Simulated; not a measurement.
## What a trial cell of AlSe3 relaxes into

These are results of an electronic-structure code, DFT PBE, scalar-relativistic, plane waves, PAW, not measurements. Cutoff 420 eV, Γ-centred k mesh, Gaussian smearing, no spin polarisation in the final step.

This is the end of a relaxation of cell and atoms.

```xyz
4
Lattice="4.3251 0.0000 0.0000 0.0000 4.3251 0.0000 0.0000 0.0000 4.3251" Properties=species:S:1:pos:R:3 pbc="T T T"
Al    0.0000    0.0000    0.0000
Se    0.0000    2.1625    2.1625
Se    2.1625    0.0000    2.1625
Se    2.1625    2.1625    0.0000
```

Energies over the elements count from the elements' standard structures at the same level, with no empirical corrections.

Q: What space group does it have?

A: Pm-3m (No. 221). Conventional cell: a = 4.325 Å. Al has 12 Se at 3.06 Å; Se is coordinated by 4 Al at 3.06 Å and 8 Se at 3.06 Å.

Q: What is its formation energy per atom?

A: 0.45 eV/atom.

Q: Is it a metal?

A: Yes, bands cross the Fermi level on the 10×10×10 mesh.

The final run used a 10×10×10 mesh on its 4-atom cell and 0.10 eV smearing. The k mesh leaves about 4 meV/atom of noise in metals. The cell came from a trial start, so AlSe3 may not exist in this structure.

Run times: 5 timed runs behind this needed 1.8 to 30 s of wall time each (median 7.2 s), on one thread of Arm Neoverse V1 (where recorded). Of these: PBE single point, 1.8 s; PBE cell relaxation (2 runs), 7.2 to 30 s each. The times give a sense of scale, and aren't a controlled comparison. Some hosts were shared, so the times are rough. The program was a development build.
